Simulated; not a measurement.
## Cu2O with Sb replacing O: Gradients around a point defect

Defect: Sb replacing O, cell charge -1, 48 atoms; a supercell of Cu2O (cuprite type, Pn-3m) built from an entry of the Crystallography Open Database (COD), with the ions relaxed around the defect (PBE).

```cif
data_Cu32SbO15
_symmetry_space_group_name_H-M 'P-43m'
_symmetry_Int_Tables_number 215
_cell_length_a 8.5200
_cell_length_b 8.5200
_cell_length_c 8.5200
_cell_angle_alpha 90.000
_cell_angle_beta 90.000
_cell_angle_gamma 90.000
loop_
_atom_site_label
_atom_site_type_symbol
_atom_site_symmetry_multiplicity
_atom_site_Wyckoff_symbol
_atom_site_fract_x
_atom_site_fract_y
_atom_site_fract_z
Cu1 Cu 4 e 0.1584 0.1584 0.1584
Cu2 Cu 12 i 0.1229 0.1229 0.6291
Cu4 Cu 12 i 0.1286 0.6170 0.6170
Cu8 Cu 4 e 0.6253 0.6253 0.6253
Sb Sb 1 a 0.0000 0.0000 0.0000
O34 O 3 d 0.0000 0.0000 0.5000
O36 O 3 c 0.0000 0.5000 0.5000
O40 O 1 b 0.5000 0.5000 0.5000
O41 O 4 e 0.2830 0.2830 0.2830
O42 O 4 e 0.2501 0.2501 0.7499
```

One atom of each set is listed.

The numbers come from a DFT calculation (r2SCAN, plane waves and PAW, scalar-relativistic, 500 eV cutoff, Γ-centred 2×2×2 k-points, Fermi–Dirac smearing 0.01 eV, cell charge -1).

C_Q = eQV_zz/h, which is 24.18 MHz for Q = 1 b and V_zz = 10²¹ V/m²; η = (V_xx − V_yy)/V_zz.

Moments used: Q(121Sb) = -543.0 mb; Q(63Cu) = -220.0 mb; Q(17O) = -25.58 mb.

The last gradient column comes from a run on the pure host: its own cell of 6 atoms at the same lattice, r2SCAN, 8×8×8 k-points, ions relaxed with PBE. Small differences can come from the two k-meshes.

Question: List the sites by distance from the defect with their parameters.

Answer: The run is not spin-polarised.

| site | atoms alike | distance (Å) | V_zz (10²¹ V/m²) | η | C_Q (MHz) | V_zz (η) in the pure host |
| --- | --- | --- | --- | --- | --- | --- |
| Sb | 1 | 0.00 | 0.00 | – | 0 | O 0.00 |
| Cu1 | 4 | 2.34 | -10.04 | 0.00 | 53.4 | -7.84 (0.00) |
| Cu2 | 12 | 3.49 | -8.67 | 0.22 | 46.1 | -7.84 (0.00) |
| O42 | 4 | 3.69 | -0.22 | 0.00 | 0.138 | 0.00 |
| O41 | 4 | 4.18 | -3.10 | 0.00 | 1.92 | 0.00 |
| O34 | 3 | 4.26 | -0.26 | 0.00 | 0.161 | 0.00 |
| Cu4 | 12 | 4.74 | -9.79 | 0.13 | 52.1 | -7.84 (0.00) |
| Cu8 | 4 | 5.53 | -8.70 | 0.00 | 46.3 | -7.84 (0.00) |
| O36 | 3 | 6.02 | -0.13 | 0.00 | 0.079 | 0.00 |
| O40 | 1 | 7.38 | 0.00 | – | 0 | 0.00 |

Against the pure host, among the host's own atoms, the gradient tensor moves most on O41 at 4.18 Å, by 3.10 along its most changed direction (V_zz from 0.00 to -3.10); on O40, the farthest listed (7.38 Å), it moves by 0.00.

The impurity has 4 Cu at 2.34 Å.

The defect repeats with the cell of 48 atoms, so it feels its images. O34, O36 and O40 lie about as near to a second image as to the first, so V_zz and η there (zeros too) aren't those beside a lone defect. The relaxation keeps the site symmetry -43m of the start, so the impurity can't leave its site; a start off the site could end lower. A uniform background compensates the cell's charge. Semilocal functionals underestimate gradients at Cu(I) with two or three neighbours, in Cu₂O by a fifth to nearly a half. Without spin–orbit coupling (the program notes it for Sb) the gradients can shift by some per cent, and by up to a factor of two as the program warns. With a gap of 0.9 eV on this mesh, small gradients can still move by 0.1 × 10²¹ V/m² or more as the k-mesh gets denser. The cell keeps the host's lattice, and with the defect in it the r2SCAN pressure is 5 GPa (in a charged cell this depends on the convention for the mean potential).

Of two timed runs behind this (inputs of 6 to 48 atoms), the shorter needed 48 s of wall time and the longer 59 s, on 1 to 4 threads of Arm Neoverse N1 or Intel Xeon Platinum 8375C (Ice Lake). Launch command of the longer: `dft run input.yaml --threads 4 --pin off --max-ram 8192MiB --backend cpu --events-out ev --progress --plain --runs-dir out`. The machines were shared, so the times are rough. The program was a development build.
